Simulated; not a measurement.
## Eu3Ag2: what a change of scf.max_iter does

Level of theory: PBEsol, collinear spin, scalar-relativistic; plane waves to 420 eV (PAW set soft_2), k-mesh 4×4×8. These are the settings of the reference run.

Cell:

```xyz
10
Lattice="8.2353 0.0000 0.0000 0.0000 8.2353 0.0000 0.0000 0.0000 4.2183" Properties=species:S:1:pos:R:3 pbc="T T T"
Eu    0.0000    0.0000    0.0000
Eu    4.1177    4.1177    0.0000
Eu    1.3826    5.5002    2.1092
Eu    5.5002    6.8528    2.1092
Eu    2.7351    1.3826    2.1092
Eu    6.8528    2.7351    2.1092
Ag    3.1005    7.2182    0.0000
Ag    7.2182    5.1349    0.0000
Ag    1.0172    3.1005    0.0000
Ag    5.1349    1.0172    0.0000
```

The reference run of this cell is solved again as a single point with these keys changed:

| key | reference run | changed run |
| --- | --- | --- |
| scf.max_iter | not typed | 1 |

Q: Does this change matter?

A: It doesn't converge (1 iterations).

Of two timed runs behind this (inputs of 10 atoms; 1 unconverged or failed), the shorter lasted 10 s of wall time and the longer 94 s, on 8 threads of Arm Neoverse V2. The hosts were shared with other jobs. The program was a development build.
